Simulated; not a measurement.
Input and steps of a relaxation of cell and atoms on an ordered 8-atom cell of AlGaP2 on the zincblende lattice (P-4m2) (a plane-wave code, PBE). The starting cell was estimated from covalent radii.

```yaml
crystal:
  lattice:
    - [3.6608440702, 0.0, 0.0]
    - [0.0, 3.6608440702, 0.0]
    - [0.0, 0.0, 10.3544306678]
  atoms:
    - { symbol: Al, position: [0.5, 0.0, 0.875] }
    - { symbol: P, position: [0.5, 0.5, 0.0] }
    - { symbol: Al, position: [0.0, 0.5, 0.125] }
    - { symbol: P, position: [0.0, 0.0, 0.25] }
    - { symbol: Ga, position: [0.5, 0.0, 0.375] }
    - { symbol: P, position: [0.5, 0.5, 0.5] }
    - { symbol: Ga, position: [0.0, 0.5, 0.625] }
    - { symbol: P, position: [0.0, 0.0, 0.75] }
kpoints:
  mp_grid: { grid: [6, 6, 2] }
hamiltonian:
  xc: pbe
scf:
  occupations: { method: fermi_dirac, width: 0.02 }
relax:
  f_tol: 0.005
  cell: {}
```

The trajectory has 8 recorded frames, each with fractional positions and then forces in eV/Å along x, y and z. The last, and any step after a large change of cell, is solved on a basis re-selected at its cell; pressure is positive in compression.

Step 1: energy 0.0 meV/atom from step 1, largest force component 0.040 eV/Å, pressure +21.97 GPa; a = 3.661 Å, b = 3.661 Å, c = 10.354 Å, α = 90.00°, β = 90.00°, γ = 90.00°
```
Al 0.5000 0.0000 0.8750     0.000   0.000  -0.024
P  0.5000 0.5000 0.0000     0.000   0.000   0.000
Al 0.0000 0.5000 0.1250     0.000   0.000   0.024
P  0.0000 0.0000 0.2500     0.000   0.000  -0.014
Ga 0.5000 0.0000 0.3750     0.000   0.000   0.040
P  0.5000 0.5000 0.5000     0.000   0.000   0.000
Ga 0.0000 0.5000 0.6250     0.000   0.000  -0.040
P  0.0000 0.0000 0.7500     0.000   0.000   0.014
```

Step 2: energy -184.6 meV/atom from step 1, largest force component 0.047 eV/Å, pressure +5.51 GPa; a = 3.820 Å, b = 3.820 Å, c = 10.768 Å, α = 90.00°, β = 90.00°, γ = 90.00°
```
Al 0.5000 0.0000 0.8748     0.000   0.000  -0.017
P  0.5000 0.5000 0.0000     0.000   0.000   0.000
Al 0.0000 0.5000 0.1252     0.000   0.000   0.017
P  0.0000 0.0000 0.2501     0.000   0.000  -0.047
Ga 0.5000 0.0000 0.3752     0.000   0.000   0.013
P  0.5000 0.5000 0.5000     0.000   0.000   0.000
Ga 0.0000 0.5000 0.6248     0.000   0.000  -0.013
P  0.0000 0.0000 0.7499     0.000   0.000   0.047
```

Step 3: energy -203.0 meV/atom from step 1, largest force component 0.013 eV/Å, pressure +1.20 GPa; a = 3.875 Å, b = 3.875 Å, c = 10.946 Å, α = 90.00°, β = 90.00°, γ = 90.00°
```
Al 0.5000 0.0000 0.8750     0.000   0.000  -0.006
P  0.5000 0.5000 0.0000     0.000   0.000   0.000
Al 0.0000 0.5000 0.1250     0.000   0.000   0.006
P  0.0000 0.0000 0.2497     0.000   0.000  -0.013
Ga 0.5000 0.0000 0.3751     0.000   0.000   0.006
P  0.5000 0.5000 0.5000     0.000   0.000   0.000
Ga 0.0000 0.5000 0.6249     0.000   0.000  -0.006
P  0.0000 0.0000 0.7503     0.000   0.000   0.013
```

Step 4: energy -204.0 meV/atom from step 1, largest force component 0.003 eV/Å, pressure +0.10 GPa; a = 3.894 Å, b = 3.894 Å, c = 10.984 Å, α = 90.00°, β = 90.00°, γ = 90.00°
```
Al 0.5000 0.0000 0.8750     0.000   0.000   0.000
P  0.5000 0.5000 0.0000     0.000   0.000   0.000
Al 0.0000 0.5000 0.1250     0.000   0.000   0.000
P  0.0000 0.0000 0.2495     0.000   0.000  -0.003
Ga 0.5000 0.0000 0.3750     0.000   0.000   0.000
P  0.5000 0.5000 0.5000     0.000   0.000   0.000
Ga 0.0000 0.5000 0.6250     0.000   0.000   0.000
P  0.0000 0.0000 0.7505     0.000   0.000   0.003
```

Step 5: energy -204.0 meV/atom from step 1, largest force component 0.001 eV/Å, pressure 0.00 GPa; a = 3.895 Å, b = 3.895 Å, c = 10.991 Å, α = 90.00°, β = 90.00°, γ = 90.00°
```
Al 0.5000 0.0000 0.8750     0.000   0.000   0.000
P  0.5000 0.5000 0.0000     0.000   0.000   0.000
Al 0.0000 0.5000 0.1250     0.000   0.000   0.000
P  0.0000 0.0000 0.2495     0.000   0.000   0.000
Ga 0.5000 0.0000 0.3750     0.000   0.000  -0.001
P  0.5000 0.5000 0.5000     0.000   0.000   0.000
Ga 0.0000 0.5000 0.6250     0.000   0.000   0.001
P  0.0000 0.0000 0.7505     0.000   0.000   0.000
```

Step 6: energy -206.3 meV/atom from step 1, largest force component 0.001 eV/Å, pressure +0.16 GPa; a = 3.895 Å, b = 3.895 Å, c = 10.991 Å, α = 90.00°, β = 90.00°, γ = 90.00°
```
Al 0.5000 0.0000 0.8750     0.000   0.000   0.000
P  0.5000 0.5000 0.0000     0.000   0.000   0.000
Al 0.0000 0.5000 0.1250     0.000   0.000   0.000
P  0.0000 0.0000 0.2495     0.000   0.000   0.000
Ga 0.5000 0.0000 0.3750     0.000   0.000  -0.001
P  0.5000 0.5000 0.5000     0.000   0.000   0.000
Ga 0.0000 0.5000 0.6250     0.000   0.000   0.001
P  0.0000 0.0000 0.7505     0.000   0.000   0.000
```

Step 7: energy -206.4 meV/atom from step 1, largest force component 0.001 eV/Å, pressure 0.00 GPa; a = 3.897 Å, b = 3.897 Å, c = 10.998 Å, α = 90.00°, β = 90.00°, γ = 90.00°
```
Al 0.5000 0.0000 0.8750     0.000   0.000   0.000
P  0.5000 0.5000 0.0000     0.000   0.000   0.000
Al 0.0000 0.5000 0.1250     0.000   0.000   0.000
P  0.0000 0.0000 0.2495     0.000   0.000  -0.001
Ga 0.5000 0.0000 0.3750     0.000   0.000   0.001
P  0.5000 0.5000 0.5000     0.000   0.000   0.000
Ga 0.0000 0.5000 0.6250     0.000   0.000  -0.001
P  0.0000 0.0000 0.7505     0.000   0.000   0.001
```

Step 8: energy -206.4 meV/atom from step 1, largest force component 0.001 eV/Å, pressure 0.00 GPa; a = 3.897 Å, b = 3.897 Å, c = 10.998 Å, α = 90.00°, β = 90.00°, γ = 90.00°
```
Al 0.5000 0.0000 0.8750     0.000   0.000   0.000
P  0.5000 0.5000 0.0000     0.000   0.000   0.000
Al 0.0000 0.5000 0.1250     0.000   0.000   0.000
P  0.0000 0.0000 0.2495     0.000   0.000  -0.001
Ga 0.5000 0.0000 0.3750     0.000   0.000   0.001
P  0.5000 0.5000 0.5000     0.000   0.000   0.000
Ga 0.0000 0.5000 0.6250     0.000   0.000  -0.001
P  0.0000 0.0000 0.7505     0.000   0.000   0.001
```

In 6 steps the volume changed by +20.4 %; between the first SCF and the last, each on a basis chosen for its cell, the energy fell by 206 meV an atom. At the end: it is tetragonal, P-4m2 (No. 115); conventional cell a = 3.897 Å, c = 10.998 Å, 20.88 Å³ an atom. Around Al lie 4 P at 2.38 Å; around P lie 4 Al at 2.38 Å; around P lie 2 Al at 2.38 Å and 2 Ga at 2.39 Å; around Ga lie 4 P at 2.38–2.39 Å; around P lie 4 Ga at 2.38 Å.

Command: `dft run input.yaml --threads 2 --pin off --max-ram 29491MiB --backend cpu --events-out ev --progress --plain --runs-dir out`.

Q: It ran on 2 threads of AMD EPYC 7R13 Processor (Zen 3) (shared host). About how long did it take, and what peak of host memory did it reach?

A: About 25 s, with a peak of 0.56 GiB.

The calculation is spin-unpolarised, and the structure need not be a phase that has been made.
